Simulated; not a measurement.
A zone-centre phonon calculation by perturbation theory of In₂O₃ in the corundum structure with the program, at the level PBEsol. The geometry is the PBEsol minimum.

input.yaml:
```yaml
crystal:
  lattice:
    - [2.7562478014, 1.5913204101, 4.8455149935]
    - [-2.7562478014, 1.5913204101, 4.8455149935]
    - [0.0, -3.1826408202, 4.8455149935]
  atoms:
    - { symbol: In, position: [0.8574531903, 0.8574531903, 0.8574531903] }
    - { symbol: In, position: [0.3574531903, 0.3574531903, 0.3574531903] }
    - { symbol: In, position: [0.1425468097, 0.1425468097, 0.1425468097] }
    - { symbol: In, position: [0.6425468097, 0.6425468097, 0.6425468097] }
    - { symbol: O, position: [0.45413023, 0.04586977, 0.75] }
    - { symbol: O, position: [0.04586977, 0.75, 0.45413023] }
    - { symbol: O, position: [0.54586977, 0.95413023, 0.25] }
    - { symbol: O, position: [0.25, 0.54586977, 0.95413023] }
    - { symbol: O, position: [0.95413023, 0.25, 0.54586977] }
    - { symbol: O, position: [0.75, 0.45413023, 0.04586977] }
kpoints:
  mp_grid: { grid: [6, 6, 6] }
hamiltonian:
  xc: pbesol
scf:
  occupations: { method: fixed }
phonons:
  method: dfpt
  dielectric: true
  qpoints: [[0, 0, 0]]
  rigid_motions: translations
```

Command: `dft run input.yaml --threads 4 --pin off --max-ram 7372MiB --backend cpu --events-out ev --progress --plain --runs-dir out`.

Q: It ran on 4 threads of Arm Neoverse V2, on a shared host, load about 0.7 per core. About how long did it take, and what peak of host memory did it reach?

A: About 5.3 min, with a peak of 3.4 GiB.

The output, standing remarks left out:
```
Functional definition: PBEsol
Crystal: 10 atoms, lattice volume = 127.517 Å³
Basis set: ecut = 420 eV, 2489 PW (Γ)
Bands: 54, of which v1, the nominal top of the filled ones, is band 44 counted from 1 (43 counted from 0)
Symmetry: 12 space group operations
k-points: 112 of 216 (irreducible under 1 space group operation, time reversal used)
SCF iter   1: HF=-25467.661758 eV  Δρ=1.67e-2  dr2=2.90e-1
preconditioner: auto → Resta (q_TF=auto, 2.565 Å⁻¹)  ε∞=4.7  [insulator: Δε(μ)=0.961 eV  ℏωp=30.8 eV]
SCF iter   2: HF=-25467.583781 eV  Δρ=3.09e-3  dr2=5.84e-3
SCF iter   3: HF=-25467.582381 eV  Δρ=1.22e-3  dr2=1.29e-3
SCF iter   4: HF=-25467.582287 eV  Δρ=3.98e-4  dr2=1.66e-4
SCF iter   5: HF=-25467.582302 eV  Δρ=5.95e-5  dr2=6.80e-6
SCF iter   6: HF=-25467.582310 eV  Δρ=8.40e-6  dr2=1.35e-7
SCF iter   7: HF=-25467.582310 eV  Δρ=1.88e-6  dr2=6.19e-9
SCF iter   8: HF=-25467.582310 eV  Δρ=4.76e-7  dr2=2.89e-10
SCF iter   9: HF=-25467.582310 eV  Δρ=1.38e-7  dr2=2.25e-11
SCF 1 converged in 9 iterations: F = -25467.582310 eV  dr2 = 2.25e-11
SCF 1 converged in 5 iterations: F = -25467.166789 eV  dr2 = 6.29e-8
WARN: field response: ε∞ stands inside a basis, on 8×8×8 points; the force constants stand on the 6×6×6 k-mesh, whose period is 12.46 times the interband length at k = (0.0000, 0.0000, 0.0000), direct gap 1.166 eV, under 14 […]
Free energy (F): -25467.582310 eV
Fermi energy:    8.679145 eV
--- Band table (eV; the first three rows and the last of 112) ---
  k-point 0: bands = […, 8.2959, 8.2959, 8.4159, 8.4159, 8.6284, 8.6284, 9.7942, 14.0433, 14.7898, 15.7942, …]
  k-point 1: bands = […, 8.1697, 8.1836, 8.4048, 8.4708, 8.4795, 8.6225, 10.6984, 14.3570, 14.6504, 15.5138, …]
  k-point 2: bands = […, 8.0033, 8.0411, 8.0678, 8.1459, 8.5419, 8.6791, 12.1239, 14.4191, 14.5480, 14.8150, …]
  k-point 111: bands = […, 7.5729, 7.5729, 8.4846, 8.4846, 8.4846, 8.4846, 12.9475, 12.9475, 15.7045, 15.7045, …]
--- Phonons (Γ-DFPT): 5 representative perturbations + reference, on 112 of 216 k-points ---
  Γ frequencies (cm⁻¹): 0.00 0.00 0.00 121.75 155.70 164.41 164.41 168.22 168.22 213.15 213.15 231.33 254.71 262.00 262.00 285.87 285.87 367.11 368.86 368.86 413.03 413.03 466.66 466.66 470.00 482.33 530.92 564.83 564.83 588.50
  ε∞ (high-frequency dielectric tensor):
        5.238122     0.000000     0.000000
        0.000000     5.238122     0.000000
        0.000000     0.000000     4.982715
  ε⁰ (static dielectric tensor: ions relaxed, cell fixed):
       12.190310     0.000000     0.000000
        0.000000    12.190310     0.000000
        0.000000     0.000000    15.189420
  ε⁰ − ε∞ (ionic part):
        6.952188     0.000000     0.000000
        0.000000     6.952188     0.000000
        0.000000     0.000000    10.206705
  Born effective charges Z* (e; rows j = field, columns β = displacement):
    site 0:
         3.39597    0.02534    0.00000
        -0.02534    3.39597    0.00000
         0.00000    0.00000    3.27756
    site 1:
         3.39597   -0.02534    0.00000
         0.02534    3.39597    0.00000
         0.00000    0.00000    3.27756
    site 2:
         3.39597    0.02534    0.00000
        -0.02534    3.39597    0.00000
         0.00000    0.00000    3.27756
    site 3:
         3.39597   -0.02534    0.00000
         0.02534    3.39597    0.00000
         0.00000    0.00000    3.27756
    site 4:
        -2.38487    0.00000    0.00000
         0.00000   -2.14309    0.42125
         0.00000    0.56400   -2.18504
    site 5:
        -2.20353   -0.10469    0.36481
        -0.10469   -2.32442   -0.21062
         0.48844   -0.28200   -2.18504
    site 6:
        -2.38487    0.00000    0.00000
         0.00000   -2.14309    0.42125
         0.00000    0.56400   -2.18504
    site 7:
        -2.20353    0.10469   -0.36481
         0.10469   -2.32442   -0.21062
        -0.48844   -0.28200   -2.18504
    site 8:
        -2.20353   -0.10469    0.36481
        -0.10469   -2.32442   -0.21062
         0.48844   -0.28200   -2.18504
    site 9:
        -2.20353    0.10469   -0.36481
         0.10469   -2.32442   -0.21062
        -0.48844   -0.28200   -2.18504
  ε∞ is read to err by 3.8e-2, Z* by 2.7e-2 e
  optical modes at Γ without the LO–TO term, one row a degenerate level:
      ω (cm⁻¹)  modes    IR ((D/Å)²/amu)
        121.75      1             0.0000
        155.70      1             0.0000
        164.41      2             0.0024
        168.22      2             0.0000
        213.15      2             0.0000
        231.33      1             0.0000
        254.71      1            34.1404
        262.00      2             0.0000
        285.87      2            30.7932
        367.11      1             0.0000
        368.86      2             0.0000
        413.03      2            74.9454
        466.66      2             3.2808
        470.00      1            18.5542
        482.33      1             0.0000
        530.92      1             0.0000
        564.83      2             0.0000
        588.50      1             0.0000
  optical modes at Γ + LO–TO along q̂ = [1.0000, 0.0000, 0.0000]:
      ω (cm⁻¹)  modes    IR ((D/Å)²/amu)
        121.75      1             0.0000
        155.70      1             0.0000
        164.41      1             0.0012
        164.41      1             0.0002
        168.22      2             0.0000
        213.15      2             0.0000
        231.33      1             0.0000
        254.71      1            34.1404
        262.00      2             0.0000
        285.87      1            15.3966
        315.77      1             1.7787
        367.11      1             0.0000
        368.86      2             0.0000
        413.03      1            37.4727
        463.91      1             0.3621
        466.66      1             1.6404
        470.00      1            18.5542
        482.33      1             0.0000
        530.92      1             0.0000
        564.83      2             0.0000
        573.77      1            52.3699
        588.50      1             0.0000
  optical modes at Γ + LO–TO along q̂ = [0.0000, 1.0000, 0.0000]: as above
  optical modes at Γ + LO–TO along q̂ = [0.0000, 0.0000, 1.0000]:
      ω (cm⁻¹)  modes    IR ((D/Å)²/amu)
        121.75      1             0.0000
        155.70      1             0.0000
        164.41      2             0.0024
        168.22      2             0.0000
        213.15      2             0.0000
        231.33      1             0.0000
        262.00      2             0.0000
        285.87      2            30.7932
        363.60      1             8.9732
        367.11      1             0.0000
        368.86      2             0.0000
        413.03      2            74.9454
        466.66      2             3.2808
        482.33      1             0.0000
        530.92      1             0.0000
        564.83      2             0.0000
        574.86      1            43.7214
        588.50      1             0.0000
```

The rows of the band table are 0: (0, 0, 0) = Γ, 1: (0, 0, 1/6), 2: (0, 0, 1/3), 111: (-1/2, -1/2, -1/2).

The zone-centre optical frequencies run from 122 to 588 cm⁻¹, none imaginary (the rest of the zone wasn't tested). The long-range field leaves the highest mode where it is. By the program's warning the force constants, and with them frequencies and ε⁰, aren't converged on this mesh. ε∞: 5.24 along x and y, 4.98 along z. With the ions relaxed, ε⁰ is 12.2 along x and y, 15.2 along z. Born charges, averaged over directions: In +3.36, O -2.24 e.

Spin-unpolarised throughout; all numbers are computed.

Spin-orbit coupling is left out, which matters wherever the heavy atoms make up the band edges.
